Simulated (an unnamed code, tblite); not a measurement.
Cd2SeS: GFN1-xTB, run from Python

These are simulated results from tblite 0.8.0, not measurements. The cell was built from a prototype and was relaxed with r2SCAN in plane waves (unnamed code). It may be hypothetical. All runs are without spin polarisation.

It is trigonal, P3m1 (No. 156); a = 4.251 Å, c = 6.929 Å in the conventional setting, 27.11 Å³ an atom. Around S lie 4 Cd at 2.55–2.57 Å; around Se lie 4 Cd at 2.63–2.66 Å; around Cd lie 1 S at 2.55 Å and 3 Se at 2.63 Å; around Cd lie 3 S at 2.57 Å and 1 Se at 2.66 Å.

tblite solves periodic systems at the zone centre alone, so the script builds a cluster of 3×3×2 conventional cells (72 atoms), which folds in a coarse mesh of k points.

The script, run.py:

```python
import json
from ase import Atoms
from ase.build import make_supercell
from ase.units import Bohr, GPa, Hartree
from tblite.interface import Calculator

atoms = Atoms(['S', 'Se', 'Cd', 'Cd'],
              cell=[[4.2505442, 0.0, 0.0], [-2.1252721, 3.68107926, 0.0], [0.0, 0.0, 6.92942561]],
              scaled_positions=[[0.666666667, 0.333333333, 0.002832038], [0.333333333, 0.666666667, 0.498048503], [0.666666667, 0.333333333, 0.635191999], [0.333333333, 0.666666667, 0.113927459]],
              pbc=True)
cluster = make_supercell(atoms, [[3, 0, 0], [0, 3, 0], [0, 0, 2]])
calc = Calculator('GFN1-xTB', cluster.numbers, cluster.positions / Bohr, lattice=cluster.cell[:] / Bohr, periodic=cluster.pbc)
calc.set('temperature', 0.02 / Hartree)
calc.set('max-iter', 150)
res = calc.singlepoint()
levels = res.get('orbital-energies') * Hartree
nv = round(res.get('orbital-occupations').sum() / 2)
cells = len(cluster) // len(atoms)
out = {'energy_per_cell': res.get('energy') * Hartree / cells, 'homo': levels[nv - 1], 'lumo': levels[nv],
       'stress': (-res.get('virial') * Hartree / cluster.get_volume() / GPa).tolist(), 'charges': res.get('charges')[:len(atoms)].tolist(), 'electrons': 2 * nv / cells}
json.dump(out, open('results.json', 'w'))
for key, value in out.items():
    print(key, value)
```

Command: `python run.py`.

The log:

```
------------------------------------------------------------
  cycle        total energy    energy error   density error
------------------------------------------------------------
      1     -155.6730398804  -1.5528023E+02   5.7231746E-01
      2     -146.7057240157   8.9673159E+00   4.8981838E-01
      3     -155.6796514436  -8.9739274E+00   3.5865969E-01
      4     -159.7849384718  -4.1052870E+00   1.0286028E-01
      5     -160.1663658525  -3.8142738E-01   1.5338494E-02
      6     -160.0891069048   7.7258948E-02   3.7848789E-02
      7     -160.1693117263  -8.0204821E-02   6.7456564E-03
      8     -160.1689391977   3.7252856E-04   6.0383357E-03
      9     -160.1704732705  -1.5340728E-03   2.1962541E-03
     10     -160.1701910610   2.8220953E-04   2.8533751E-03
     11     -160.1703254873  -1.3442634E-04   2.3352630E-03
     12     -160.1705778583  -2.5237094E-04   1.0244140E-03
     13     -160.1706273019  -4.9443610E-05   4.5718101E-04
     14     -160.1706392780  -1.1976104E-05   1.2397142E-05
     15     -160.1706392446   3.3411141E-08   2.6660294E-05
     16     -160.1706392757  -3.1129019E-08   1.2097336E-05
------------------------------------------------------------

energy_per_cell -242.13694972779842
homo -10.67091201884281
lumo -10.670912017915056
stress [[2.6225992877723057, 1.2311322851034378e-06, -4.058016512518941e-07], [1.231132285142293e-06, 2.6226006810527505, 2.3364537220517877e-07], [-4.0580165125172983e-07, 2.3364537216422857e-07, 1.6685201608038631]]
charges [-0.233424729845249, -0.06666560581738284, 0.13068598595469183, 0.16944467230835802]
electrons 16.0
```

The cycle table is in hartree for the whole cluster, and the lines after it are in eV (the energy for one cell). The printed stress is in GPa and positive in compression, and the pressure is its mean diagonal.

GFN1-xTB gives no gap at the points read. On the same cell, plane-wave PBE (unnamed code, 12×12×4 k points and the special points) gives a gap of 0.75 eV and r2SCAN a gap of 1.22 eV; on shared hosts these took about 23 and 55 core-seconds on the 4-atom cell. Semilocal gaps usually lie below measured ones. This method closes a gap that PBE finds, a failure in kind.

The same script was run on cells scaled at fixed shape and fractional coordinates:

```tsv
volume (Å³/atom)	energy (meV/atom)	pressure (GPa, positive in compression)	gap (eV)
23.85	121.0	10.50	0.00
25.48	39.9	5.74	0.00
27.11	0.0	2.30	0.00
28.73	-9.8	-0.24	0.00
30.36	2.8	-2.16	0.00
```

A Birch-Murnaghan fit puts the minimum at 28.55 Å³/atom, 5.3 % above the given cell, with a bulk modulus of 39.6 GPa at fixed shape.

xTB was fitted mostly to molecules, and a small cluster samples few k points, so gaps, pressures and kinks along a curve can be far from a solid's.

The runs are scalar-relativistic, without spin-orbit coupling.
